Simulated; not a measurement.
# MoSe2 (1T (CdI2) bulk type): maximally localised Wannier functions

Where do the localised orbitals of MoSe2 (1T (CdI2) bulk type) sit, how far are they spread, and how do the settings change that? Plan: PBE, anion s p, 6×6×4; PBE, anion s p, 6×6×2; PBE, anion s p, 12×12×4; PBE, anion p, 6×6×4; PBE, metal d and anion p, 6×6×4; PBE, metal d and anion p, disentangled, 6×6×4; PBE, metal d, 6×6×4; r2SCAN, anion s p, 6×6×4; r2SCAN, metal d, 6×6×4 (level, trial orbitals, Wannier mesh).

Computed with an electronic-structure code (plane waves, PAW, unless a step's input says otherwise).

2 further runs of the same task are left out: 2 that didn't finish. Runs told in other sessions of the task aren't counted.

### 1 The starting structure

Symmetry: P-3m1, No. 164, trigonal system. Conventional cell: a = 3.303 Å, b = 3.303 Å, c = 6.520 Å, α = 90.00°, β = 90.00°, γ = 120.00°. Mo (site symmetry -3m) has 6 Se at 2.54 Å in its first shell of neighbours. Se (site symmetry 3m) has 3 Mo at 2.54 Å in its first shell of neighbours.

Structure file:

```
CELL_PARAMETERS angstrom
3.30285 0.00000 0.00000
-1.65143 2.86035 0.00000
0.00000 0.00000 6.52006
ATOMIC_POSITIONS crystal
Mo 0.00000 0.00000 0.00000
Se 0.33333 0.66667 0.25842
Se 0.66667 0.33333 0.74158
```

Cell and atoms come from an earlier r2SCAN+rVV10 relaxation. No spin polarisation is used; should the compound be magnetic, its bands and low-energy spectrum would differ.

### 2 PBE, anion s p, 6×6×4

input.yaml

```yaml
crystal:
  lattice:
    - [3.3028517917, 0.0, 0.0]
    - [-1.6514258959, 2.8603535566, 0.0]
    - [0.0, 0.0, 6.5200580396]
  atoms:
    - { symbol: Mo, position: [0.0, 0.0, 0.0] }
    - { symbol: Se, position: [0.3333333333, 0.6666666667, 0.2584225786] }
    - { symbol: Se, position: [0.6666666667, 0.3333333333, 0.7415774214] }
kpoints:
  mp_grid: { grid: [9, 9, 4] }
  band_path:
    path:
      - [[0.0, 0.0, 0.0], [0.5, 9.406058094373e-17, -6.98875625173e-33], [0.3333333333333, 0.3333333333333, -6.43955222393e-33], [0.0, 0.0, 0.0], [-5.000177425862e-51, 2.812929693204e-50, 0.5], [0.5, 9.406058094373e-17, 0.5], [0.3333333333333, 0.3333333333333, 0.5], [-5.000177425862e-51, 2.812929693204e-50, 0.5]]
      - [[0.5, 9.406058094373e-17, 0.5], [0.5, 9.406058094373e-17, -6.98875625173e-33]]
      - [[0.3333333333333, 0.3333333333333, 0.5], [0.3333333333333, 0.3333333333333, -6.43955222393e-33]]
    npoints: 10
hamiltonian:
  xc: pbe
scf:
  occupations: { method: fermi_dirac, width: 0.02 }
  n_extra_bands: 6
output:
  forces: false
  stress: false
  eigenvalues: true
  wannier:
    kmesh: [6, 6, 4]
    projections: [{ species: Se, l: s, shell: 4 }, { species: Se, l: p, shell: 4 }]
    minimise: true
    write_hr: true
    conv_tol: 1.0e-08
    max_iter: 3000
```

Started as:

```
$ dft run input.yaml --threads 4 --pin off --max-ram 3686MiB --backend cpu --events-out ev --progress --plain --runs-dir out
```

Log, shortened:

```text
Warning: RAYON_NUM_THREADS=4 ignored (pool sized by the plan → 4); use --threads N
scf.n_extra_bands = 6 over 23 filled bands (N_el = 46.0): the run solves 29 bands
[...]
Pseudopotentials: kind: paw
Pseudopotential: Mo, paw, valence charge 14, recommended cutoff 420 eV (normal), Mo.paw
Pseudopotential: Se, paw, valence charge 16, recommended cutoff 420 eV (normal), Se.paw
Functional definition: PBE
[...]
Crystal: 3 atoms, lattice volume = 61.597 Å³
Basis set: ecut = 420 eV, 1245 PW (Γ)
Bands: 29, of which v1, the nominal top of the filled ones, is band 23 counted from 1 (22 counted from 0)
Symmetry: 12 space group operations
Space group: P-3m1 (ITA 164), of the structure as read, at distance tolerance 3.9e-5 Å
k-points: 43 of 324
[...]
NSCF: frozen V_eff on 27 k-points
the Wannier pass solved 27 of the 144 points of its mesh, and has the states at the others by symmetry: states obtained by the crystal's operations at points that were solved too leave a residual of 1.12e-12 eV (read by the count's bands and the next), within 1.11e-5 eV
SCF converged after 6 iterations
Free energy (F): -15895.497599 eV
[...]
E sigma→0 (E₀):  -15895.496768 eV
Entropy (-TS):   -0.001663 eV (-0.554 meV/atom)
Fermi energy:    12.579566 eV
[...]
--- Band table (eV; the first three rows and the last of 43) ---
[...]
Wannier search: line search 1 of at most 3000: gauge-dependent spread (as the search counts it) 4.0002131 Å², largest recent change 7.1e-1 Å² and fall left 4.8e-2 Å² against conv_tol 1.0e-8 Å², 0 stops escaped
```

It took 4 s on 4 threads of Arm Neoverse V2, shared host; peak memory 0.4 GiB.

wannier.win, as written (k points left out):

```
! dft wannier90 interface
! projections by site (counted from 0) and shell: 1 4S, 2 4S, 1 4P, 2 4P
! states of the run's bands (counted from 1): 15-16, combinations of 17-27
! their least projectability: 0.7239
num_bands = 8
num_wann  = 8
num_iter  = 2000
conv_tol = 1e-8
conv_window = 5
guiding_centres = true
write_hr = true

begin unit_cell_cart
Ang
  3.3028517917305136  2.886750938717406e-11  0.0
  -1.6514258958902568  2.860353556559141  0.0
  0.0  0.0  6.5200580396
end unit_cell_cart

begin atoms_frac
Mo  0.0  0.0  0.0
Se  0.3333333333333333  0.6666666666666666  0.2584225786
Se  0.6666666666666666  0.3333333333333333  0.7415774214
end atoms_frac

mp_grid = 6 6 4
```

wannier.win names the bands that the functions span: 15-16, combinations of 17-27 (counted from 1; 23 are filled by count, though the bands overlap). Combinations are drawn from entangled bands, so such a model needn't follow any one band.

The head of wannier.spreads.toml:

```toml
omega_i_ang2 = 13.274896150362224
omega_d_ang2 = 0.020776393838509915
omega_od_ang2 = 2.373551935760706
omega_total_ang2 = 15.66922447996144
least_projectability = 0.7239452533139203
b_vectors_match_mmn = true
n_iter = 43
converged = true
rejected_fitted_steps = 1
```

The functions (centres in Å, on-site energies from the highest level of the last filled band):

```tsv
n	x	y	z	spread (Å²)	on-site (eV)	nearest atoms	distance (Å)
1	0.000	1.907	2.055	1.940	-7.286	Se2	0.37
2	1.651	0.953	4.465	1.940	-7.286	Se3	0.37
3	0.437	2.159	1.301	1.965	-6.533	Se2	0.63
4	-0.437	2.159	1.301	1.965	-6.533	Se2	0.63
5	0.000	1.402	1.301	1.965	-6.533	Se2	0.63
6	1.215	0.701	5.219	1.965	-6.533	Se3	0.63
7	2.088	0.701	5.219	1.965	-6.533	Se3	0.63
8	1.651	1.458	5.219	1.965	-6.533	Se3	0.63
```

The largest hoppings ⟨m, 0|H|n, R⟩, one of each Hermitian pair (signs follow the phases of the functions):

```tsv
m	n	R	distance (Å)	t (eV)
2	6	0 0 0	0.91	-2.469
1	5	0 0 0	0.91	2.469
1	4	0 0 0	0.91	2.469
2	7	0 0 0	0.91	-2.469
2	8	0 0 0	0.91	-2.469
1	3	0 0 0	0.91	2.469
7	8	0 0 0	0.87	-2.460
3	5	0 0 0	0.87	-2.460
3	4	0 0 0	0.87	-2.460
6	7	0 0 0	0.87	-2.460
6	8	0 0 0	0.87	-2.460
4	5	0 0 0	0.87	-2.460
4	5	0 1 0	2.43	-0.615
8	6	1 1 0	2.43	-0.615
```

Interpolated bands at the corners of the path, eV from the highest level of the last filled band:

```tsv
point	e1	e2	e3	e4	e5	e6	e7	e8
Γ	-15.79	-14.56	-7.37	-2.23	-0.35	-0.35	-0.25	-0.25
M	-14.02	-13.64	-7.40	-5.74	-5.02	-3.95	-2.98	-2.08
K	-13.62	-13.62	-6.13	-6.01	-6.01	-4.32	-4.32	-4.20
Γ	-15.79	-14.56	-7.37	-2.23	-0.35	-0.35	-0.25	-0.25
A	-15.50	-14.97	-6.19	-4.63	-0.39	-0.39	-0.10	-0.10
L	-14.12	-13.51	-7.35	-6.18	-5.28	-3.36	-2.87	-1.80
H	-13.63	-13.63	-5.99	-5.99	-5.83	-4.71	-4.21	-4.21
A	-15.50	-14.97	-6.19	-4.63	-0.39	-0.39	-0.10	-0.10
L	-14.12	-13.51	-7.35	-6.18	-5.28	-3.36	-2.87	-1.80
M	-14.02	-13.64	-7.40	-5.74	-5.02	-3.95	-2.98	-2.08
H	-13.63	-13.63	-5.99	-5.99	-5.83	-4.71	-4.21	-4.21
K	-13.62	-13.62	-6.13	-6.01	-6.01	-4.32	-4.32	-4.20
```

Along the path each interpolated band stays within 0.01, 0.01, 0.29, 0.60, 0.45, 0.53, 0.65, 0.83 eV of the nearest computed level, from the lowest band up.

### 3 PBE, anion s p, 6×6×2

input.yaml: that of step 2 with these lines changed.

```diff
@@ -27,3 +27,3 @@
   wannier:
-    kmesh: [6, 6, 4]
+    kmesh: [6, 6, 2]
     projections: [{ species: Se, l: s, shell: 4 }, { species: Se, l: p, shell: 4 }]
@@ -33 +33,5 @@
     max_iter: 3000
+  write_density: true
+  write_potential: true
+  elf: true
+  volumetric_format: npy
```

Started as:

```
$ dft run input.yaml --threads 4 --pin off --max-ram 3686MiB --backend cpu --events-out ev --progress --plain --runs-dir out
```

Log, shortened:

```text
Warning: RAYON_NUM_THREADS=4 ignored (pool sized by the plan → 4); use --threads N
scf.n_extra_bands = 6 over 23 filled bands (N_el = 46.0): the run solves 29 bands
[...]
[... 4 set-up lines as earlier in the session ...]
[...]
Crystal: 3 atoms, lattice volume = 61.597 Å³
[...]
SCF converged after 6 iterations
Free energy (F): -15895.497599 eV
[...]
E sigma→0 (E₀):  -15895.496768 eV
Entropy (-TS):   -0.001663 eV (-0.554 meV/atom)
Fermi energy:    12.579566 eV
[...]
--- Band table (eV; the first three rows and the last of 43) ---
[...]
Wannier search: line search 1 of at most 3000: gauge-dependent spread (as the search counts it) 3.9817298 Å², largest recent change 6.3e-1 Å² and fall left 5.4e-2 Å² against conv_tol 1.0e-8 Å², 0 stops escaped
```

Wall time 3.2 s (4 threads of Arm Neoverse V2, shared host); peak memory 0.38 GiB.

wannier.win names the bands that the functions span: 15-16, combinations of 17-27 (counted from 1; 23 are filled by count, though the bands overlap). Combinations are drawn from entangled bands, so such a model needn't follow any one band.

The head of wannier.spreads.toml:

```toml
omega_i_ang2 = 12.63034193956645
omega_d_ang2 = 0.01965371973218652
omega_od_ang2 = 2.3955826825601965
omega_total_ang2 = 15.045578341858832
least_projectability = 0.7239452533202161
b_vectors_match_mmn = true
n_iter = 50
converged = true
rejected_fitted_steps = 1
```

The functions (centres in Å, on-site energies from the highest level of the last filled band):

```tsv
n	x	y	z	spread (Å²)	on-site (eV)	nearest atoms	distance (Å)
1	0.459	2.172	1.661	1.827	-6.749	Se2	0.53
2	1.193	0.689	4.859	1.827	-6.749	Se3	0.53
3	0.000	1.907	0.957	2.041	-6.632	Se2	0.73
4	-0.459	2.172	1.661	1.827	-6.749	Se2	0.53
5	0.000	1.377	1.661	1.827	-6.749	Se2	0.53
6	1.651	0.953	5.563	2.041	-6.632	Se3	0.73
7	2.110	0.689	4.859	1.827	-6.749	Se3	0.53
8	1.651	1.483	4.859	1.827	-6.749	Se3	0.53
```

Along the path each interpolated band stays within 0.01, 0.02, 0.29, 0.71, 0.45, 0.59, 0.65, 0.82 eV of the nearest computed level, from the lowest band up.

### 4 PBE, anion s p, 12×12×4

input.yaml: that of step 3 with these lines changed.

```diff
@@ -27,3 +27,3 @@
   wannier:
-    kmesh: [6, 6, 2]
+    kmesh: [12, 12, 4]
     projections: [{ species: Se, l: s, shell: 4 }, { species: Se, l: p, shell: 4 }]
@@ -33,5 +33 @@
     max_iter: 3000
-  write_density: true
-  write_potential: true
-  elf: true
-  volumetric_format: npy
```

Started as:

```
$ dft run input.yaml --threads 4 --pin off --max-ram 3686MiB --backend cpu --events-out ev --progress --plain --runs-dir out
```

Log, shortened:

```text
Warning: RAYON_NUM_THREADS=4 ignored (pool sized by the plan → 4); use --threads N
scf.n_extra_bands = 6 over 23 filled bands (N_el = 46.0): the run solves 29 bands
[...]
[... 4 set-up lines as earlier in the session ...]
[...]
Crystal: 3 atoms, lattice volume = 61.597 Å³
[...]
SCF converged after 6 iterations
Free energy (F): -15895.497599 eV
[...]
E sigma→0 (E₀):  -15895.496768 eV
Entropy (-TS):   -0.001663 eV (-0.554 meV/atom)
Fermi energy:    12.579566 eV
[...]
--- Band table (eV; the first three rows and the last of 43) ---
[...]
Wannier search: line search 1 of at most 3000: gauge-dependent spread (as the search counts it) 4.1925398 Å², largest recent change 7.6e-1 Å² and fall left 2.2e-2 Å² against conv_tol 1.0e-8 Å², 0 stops escaped
```

It took 8.8 s on 4 threads of Arm Neoverse V2, shared host; peak memory 0.73 GiB.

wannier.win names the bands that the functions span: 15-16, combinations of 17-27 (counted from 1; 23 are filled by count, though the bands overlap). Combinations are drawn from entangled bands, so such a model needn't follow any one band.

The head of wannier.spreads.toml:

```toml
omega_i_ang2 = 16.67353167603153
omega_d_ang2 = 0.019964890809345773
omega_od_ang2 = 2.2943942816147502
omega_total_ang2 = 18.987890848455628
least_projectability = 0.7239452533092587
b_vectors_match_mmn = true
n_iter = 36
converged = true
rejected_fitted_steps = 0
```

The functions (centres in Å, on-site energies from the highest level of the last filled band):

```tsv
n	x	y	z	spread (Å²)	on-site (eV)	nearest atoms	distance (Å)
1	0.000	1.907	2.064	2.193	-7.170	Se2	0.38
2	1.651	0.953	4.456	2.193	-7.170	Se3	0.38
3	-0.446	2.164	1.302	2.434	-6.582	Se2	0.64
4	0.446	2.164	1.302	2.434	-6.582	Se2	0.64
5	0.000	1.392	1.302	2.434	-6.582	Se2	0.64
6	1.206	0.696	5.218	2.434	-6.582	Se3	0.64
7	2.097	0.696	5.218	2.434	-6.582	Se3	0.64
8	1.651	1.468	5.218	2.434	-6.582	Se3	0.64
```

Along the path each interpolated band stays within 0.00, 0.01, 0.29, 0.54, 0.60, 0.59, 0.60, 0.84 eV of the nearest computed level, from the lowest band up.

### 5 PBE, anion p, 6×6×4

input.yaml: that of step 4 with these lines changed.

```diff
@@ -27,4 +27,4 @@
   wannier:
-    kmesh: [12, 12, 4]
-    projections: [{ species: Se, l: s, shell: 4 }, { species: Se, l: p, shell: 4 }]
+    kmesh: [6, 6, 4]
+    projections: [{ species: Se, l: p, shell: 4 }]
     minimise: true
```

Started as:

```
$ dft run input.yaml --threads 4 --pin off --max-ram 3686MiB --backend cpu --events-out ev --progress --plain --runs-dir out
```

Log, shortened:

```text
Warning: RAYON_NUM_THREADS=4 ignored (pool sized by the plan → 4); use --threads N
scf.n_extra_bands = 6 over 23 filled bands (N_el = 46.0): the run solves 29 bands
[...]
[... 4 set-up lines as earlier in the session ...]
[...]
Crystal: 3 atoms, lattice volume = 61.597 Å³
[...]
SCF converged after 6 iterations
Free energy (F): -15895.497599 eV
[...]
E sigma→0 (E₀):  -15895.496768 eV
Entropy (-TS):   -0.001663 eV (-0.554 meV/atom)
Fermi energy:    12.579566 eV
[...]
--- Band table (eV; the first three rows and the last of 43) ---
[...]
Wannier search: line search 1 of at most 3000: gauge-dependent spread (as the search counts it) 0.3689421 Å², largest recent change 7.3e-2 Å² and fall left 5.5e-5 Å² against conv_tol 1.0e-8 Å², 0 stops escaped
```

Run time: 3.8 s. Hardware: 4 threads of Arm Neoverse V2, shared host; peak memory 0.39 GiB.

wannier.win, as written (k points left out):

```
! dft wannier90 interface
! projections by site (counted from 0) and shell: 1 4P, 2 4P
! states of the run's bands (counted from 1): combinations of 17-27
! their least projectability: 0.7020
num_bands = 6
num_wann  = 6
num_iter  = 2000
conv_tol = 1e-8
conv_window = 5
guiding_centres = true
write_hr = true

begin unit_cell_cart
Ang
  3.3028517917305136  2.886750938717406e-11  0.0
  -1.6514258958902568  2.860353556559141  0.0
  0.0  0.0  6.5200580396
end unit_cell_cart

begin atoms_frac
Mo  0.0  0.0  0.0
Se  0.3333333333333333  0.6666666666666666  0.2584225786
Se  0.6666666666666666  0.3333333333333333  0.7415774214
end atoms_frac

mp_grid = 6 6 4
```

wannier.win names the bands that the functions span: combinations of 17-27 (counted from 1; 23 are filled by count, though the bands overlap). Combinations are drawn from entangled bands, so such a model needn't follow any one band.

The head of wannier.spreads.toml:

```toml
omega_i_ang2 = 15.355888321918897
omega_d_ang2 = 0.02529255231069565
omega_od_ang2 = 0.34349364814031613
omega_total_ang2 = 15.72467452236991
least_projectability = 0.7020441165952128
b_vectors_match_mmn = true
n_iter = 39
converged = true
rejected_fitted_steps = 1
```

The functions (centres in Å, on-site energies from the highest level of the last filled band):

```tsv
n	x	y	z	spread (Å²)	on-site (eV)	nearest atoms	distance (Å)
1	0.000	1.907	1.483	2.752	-4.592	Se2	0.20
2	-0.017	1.926	1.468	2.556	-4.034	Se2	0.22
3	0.016	1.888	1.468	2.554	-4.036	Se2	0.22
4	1.651	0.953	5.038	2.752	-4.592	Se3	0.20
5	1.634	0.934	5.052	2.556	-4.034	Se3	0.22
6	1.667	0.973	5.052	2.554	-4.036	Se3	0.22
```

The largest hoppings ⟨m, 0|H|n, R⟩, one of each Hermitian pair (signs follow the phases of the functions):

```tsv
m	n	R	distance (Å)	t (eV)
3	3	1 1 0	3.30	0.942
6	6	0 1 0	3.30	0.941
5	5	1 0 0	3.30	0.854
2	2	1 0 0	3.30	0.853
2	2	0 1 0	3.30	0.597
5	5	1 1 0	3.30	0.595
5	6	1 1 0	3.35	0.531
3	2	0 1 0	3.35	-0.531
```

Interpolated bands at the corners of the path, eV from the highest level of the last filled band:

```tsv
point	e1	e2	e3	e4	e5	e6
Γ	-7.37	-2.23	-0.35	-0.35	-0.25	-0.25
M	-7.40	-5.74	-5.00	-3.95	-2.98	-2.08
K	-6.13	-6.01	-6.01	-4.31	-4.31	-4.20
Γ	-7.37	-2.23	-0.35	-0.35	-0.25	-0.25
A	-6.20	-4.63	-0.39	-0.39	-0.10	-0.10
L	-7.35	-6.18	-5.28	-3.36	-2.87	-1.80
H	-5.99	-5.99	-5.83	-4.71	-4.18	-4.18
A	-6.20	-4.63	-0.39	-0.39	-0.10	-0.10
L	-7.35	-6.18	-5.28	-3.36	-2.87	-1.80
M	-7.40	-5.74	-5.00	-3.95	-2.98	-2.08
H	-5.99	-5.99	-5.83	-4.71	-4.18	-4.18
K	-6.13	-6.01	-6.01	-4.31	-4.31	-4.20
```

Along the path each interpolated band stays within 0.25, 0.70, 0.46, 0.53, 0.64, 0.82 eV of the nearest computed level, from the lowest band up.

(Part 1 of 3 ends here.)
